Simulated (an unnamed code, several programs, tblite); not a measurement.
Energy against volume for LuAlN2 as one 4-atom ordering (P4/mmm) on the rocksalt lattice, at fixed shape and fractional coordinates, computed by several methods (PBE and r2SCAN, where shown, with plane waves in the unnamed code); the cell shown is that of r2SCAN. With free coordinates or axes held, a curve is too stiff, and on another method's shape its minimum isn't the method's own volume. The symmetry is P4/mmm (No. 123, tetragonal); conventional cell a = 3.171 Å, c = 4.478 Å, 11.26 Å³ an atom. Around Al lie 6 N at 2.24 Å; around N lie 2 Al at 2.24 Å and 4 Lu at 2.24 Å; around Lu lie 6 N at 2.24 Å; around N lie 2 Lu at 2.24 Å and 4 Al at 2.24 Å. All values are calculated for a non-magnetic cell, which may be hypothetical. Energies count from each curve's lowest point; fits are third-order Birch-Murnaghan.

```cif
data_structure
_symmetry_space_group_name_H-M 'P4/mmm'
_symmetry_Int_Tables_number 123
_cell_length_a 3.1709
_cell_length_b 3.1709
_cell_length_c 4.4783
_cell_angle_alpha 90.000
_cell_angle_beta 90.000
_cell_angle_gamma 90.000
_cell_volume 45.03
loop_
_atom_site_label
_atom_site_type_symbol
_atom_site_symmetry_multiplicity
_atom_site_Wyckoff_symbol
_atom_site_fract_x
_atom_site_fract_y
_atom_site_fract_z
_atom_site_occupancy
Al1 Al 1 a 0.00000 0.00000 0.00000 1
N1 N 1 b 0.00000 0.00000 0.50000 1
Lu1 Lu 1 d 0.50000 0.50000 0.50000 1
N2 N 1 c 0.50000 0.50000 0.00000 1
```

Question: PBE, on the shape of its own relaxed cell, gives

| V (Å³/atom) | E (meV/atom) |
| --- | --- |
| 10.808 | 27.22 |
| 11.153 | 6.52 |
| 11.498 | 0.00 |
| 11.843 | 5.54 |
| 12.188 | 21.39 |

What equilibrium volume and bulk modulus follow?

Answer: V₀ = 11.50 Å³ an atom and B₀ = 186 GPa.

GFN1-xTB (tblite), on the shape of the cell shown, as a cluster of 72 atoms at the zone centre:
```
V (Å³/atom)  E (meV/atom)
      9.906          0.00
     10.582        419.68
     11.257        704.51
     11.932        911.90
     12.608       1067.49
```
This method gives a far smaller gap than DFT in a full basis, or none.
The lowest point is an end point, so the minimum isn't bracketed.

r2SCAN, on the shape of its own relaxed cell:
```tsv
V (Å³/atom)	E (meV/atom)
10.582	29.22
10.919	6.99
11.257	0.00
11.595	6.05
11.932	23.30
```
V₀ = 11.26 Å³ an atom and B₀ = 206 GPa.

light PBE (260 eV, its own mesh), on the shape of the cell shown:
```csv
V (Å³/atom),E (meV/atom)
10.356,96.61
10.807,44.85
11.257,0.00
11.707,4.39
12.158,22.71
12.608,44.75
```
The points scatter about a smooth fit, as a low cutoff and a light mesh can make them, so no fit is quoted.

The runs are scalar-relativistic, without spin-orbit coupling.

Wall time of the runs, where recorded: PBE single point in the unnamed code (11 runs, 4 atoms), 0.56 to 2 s each on 2 threads; r2SCAN single point in the unnamed code (5 runs, 4 atoms), 3.9 to 4.7 s each on 2 threads. They ran on Arm Neoverse V1. The times give a sense of scale, and aren't a controlled comparison. The hosts were shared, so the times are rough. The unnamed code was a development build.
